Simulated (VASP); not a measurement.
# Ir: RPA pressure from two volumes

Ir, Fm-3m (no. 225), 1 atom in the cell. PBE, RPA total energies; PAW potentials Ir_sv_GW (PBE set).

Long-wave limit: left out; k mesh of the exchange step: 8 × 8 × 8; Volumes (share of the given one): 0.97, 1.03.

## Input

INCAR.step1:
```
SYSTEM = Ir
  ALGO = Normal
  EDIFF = 1E-8
  ENCUT = 400
  GGA = PE
  ISMEAR = 0
  KPAR = 4
  LASPH = .TRUE.
  LCHARG = .FALSE.
  LREAL = .FALSE.
  LWAVE = .TRUE.
  PREC = Accurate
  SIGMA = 0.1
```

INCAR.step2, as INCAR.step1 but for:
```
- ALGO = Normal
- LWAVE = .TRUE.
+ AEXX = 1.0
+ AGGAC = 0.0
+ ALDAC = 0.0
+ ALGO = Eigenval
+ LHFCALC = .TRUE.
+ LWAVE = .FALSE.
+ NELM = 1
+ PRECFOCK = Fast
```

INCAR.step3, as INCAR.step2 but for:
```
- AEXX = 1.0
- AGGAC = 0.0
- ALDAC = 0.0
- ALGO = Eigenval
- KPAR = 4
- LHFCALC = .TRUE.
- NELM = 1
+ ALGO = ACFDT
+ NOMEGA = 16
```

KPOINTS.step1:
```
k-points
0
Gamma
  8 8 8
```

KPOINTS.step3:
```
Automatic mesh
0
Gamma
  6 6 6
  0 0 0
```

POSCAR.step1:
```
Ir
1.0
    0.0000000000      1.8962491820      1.8962491820
    1.8962491820      0.0000000000      1.8962491820
    1.8962491820      1.8962491820      0.0000000000
Ir
1
Direct
    0.0000000000      0.0000000000      0.0000000000
```

POSCAR.step4:
```
Ir
1.0
    0.0000000000      1.9345675702      1.9345675702
    1.9345675702      0.0000000000      1.9345675702
    1.9345675702      1.9345675702      0.0000000000
Ir
1
Direct
    0.0000000000      0.0000000000      0.0000000000
```

Commands (each step's output is kept before the next begins):
```
cat potpaw_PBE.64/Ir_sv_GW/POTCAR > POTCAR
cp INCAR.step1 INCAR
cp KPOINTS.step1 KPOINTS
cp POSCAR.step1 POSCAR
mpirun -np 4 vasp_std > vasp.out
cp INCAR.step2 INCAR
mpirun -np 4 vasp_std > vasp.out
rm WAVECAR CHG
cp INCAR.step3 INCAR
cp KPOINTS.step3 KPOINTS
mpirun -np 4 vasp_std > vasp.out
rm WAVECAR CHG
cp INCAR.step1 INCAR
cp KPOINTS.step1 KPOINTS
cp POSCAR.step4 POSCAR
mpirun -np 4 vasp_std > vasp.out
cp INCAR.step2 INCAR
mpirun -np 4 vasp_std > vasp.out
rm WAVECAR CHG
cp INCAR.step3 INCAR
cp KPOINTS.step3 KPOINTS
mpirun -np 4 vasp_std > vasp.out
```

## Result

- RPA pressure (GPa): 10.6
- Volumes (Å³/atom): 13.637, 14.480
- Energy, smaller less larger volume (meV/atom): 56.0
- Pressure with exact exchange and no correlation (GPa): -6.9
- Pressure from correlation alone (GPa): 17.5
- Pressure in PBE (GPa): 13.8

The pressure is the energy difference between the two volumes (0.97 and 1.03 of the given one) over their difference.

VASP 6.6.1 took 333 s on 4 cores (Intel Xeon 6975P-C (Granite Rapids)), a shared host.
